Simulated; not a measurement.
Theory: DFT PBE, scalar-relativistic, plane waves, PAW. Settings: cutoff 420 eV, Γ-centred meshes spaced at most about 0.3 Å⁻¹, and about 0.25 Å⁻¹ or finer for metals (2π included), Gaussian smearing. Spin is collinear.

Each guess is relaxed in cell and atoms at zero pressure, on a coarse mesh first where it starts far from rest and then on a converged one. The steps can't lower the symmetry of the start, but it can rise. Energies are static (0 K, no zero-point motion).

Two unrelaxed guesses for TiIn5:

A.

```
Ti In
1.0
     5.95260    0.00000    0.00000
    -2.97630    5.15511    0.00000
     0.00000    0.00000    4.73496
Ti In
1 5
Direct
  0.00000 0.00000 0.00000
  0.00000 0.50000 0.50000
  0.33333 0.66667 0.00000
  0.66667 0.33333 0.00000
  0.50000 0.00000 0.50000
  0.50000 0.50000 0.50000
```

B.

```
Ti In
1.0
     6.01379    0.00000    0.00000
    -3.00690    5.20810    0.00000
     0.00000    0.00000    5.52673
Ti In
1 5
Cartesian
  0.0000 0.0000 2.7634
  3.0069 1.7360 2.7634
  1.9037 0.0000 0.0000
  2.0550 3.5594 0.0000
  -0.9519 1.6487 0.0000
  0.0000 3.4721 2.7634
```

Question: Which guess leads to the lower structure, and by how much?

Answer: B ends lower, by 289 meV/atom. A: P6/mmm at 24.2 Å³/atom → P6/mmm at 27.9 Å³/atom; B: P-62m at 28.8 Å³/atom → P-62m at 24.6 Å³/atom. Counting all near atoms (those within 1.25 times the shortest distance at each site; a plus sign parts nearer from farther groups; a slash parts the counts of unlike sites), the end of A has Ti 6+12, In 4+4/12 and the end of B has Ti 6+6, In 6+6/8+4. End of A. Conventional cell: a = 5.789 Å, c = 5.763 Å. Ti has 6 In at 3.34 Å; In on a site of symmetry mmm has 4 In at 2.89 Å and 4 In at 3.33 Å; In on a site of symmetry -6m2 is surrounded by 9 In at 3.33–3.34 Å and 3 Ti at 3.34 Å. End of B. Conventional cell: a = 6.040 Å, c = 4.676 Å. Ti has 6 In at 2.98 Å and 6 In at 3.49 Å; around In on a site of symmetry -6 lie 6 In at 3.14 Å, 3 Ti at 3.49 Å and 3 In at 3.49 Å; In on a site of symmetry m2m is surrounded by 2 Ti at 2.98 Å, 6 In at 3.14–3.19 Å and 4 In at 3.64 Å.

Ends held by symmetry can be saddle points. Even the lowest of the cells shown lies +0.13 eV/atom against the elements. The magnetic state reached may not be the lowest. Some structure types and database cells were kept out of the candidates from the start, so a known form may be missing.
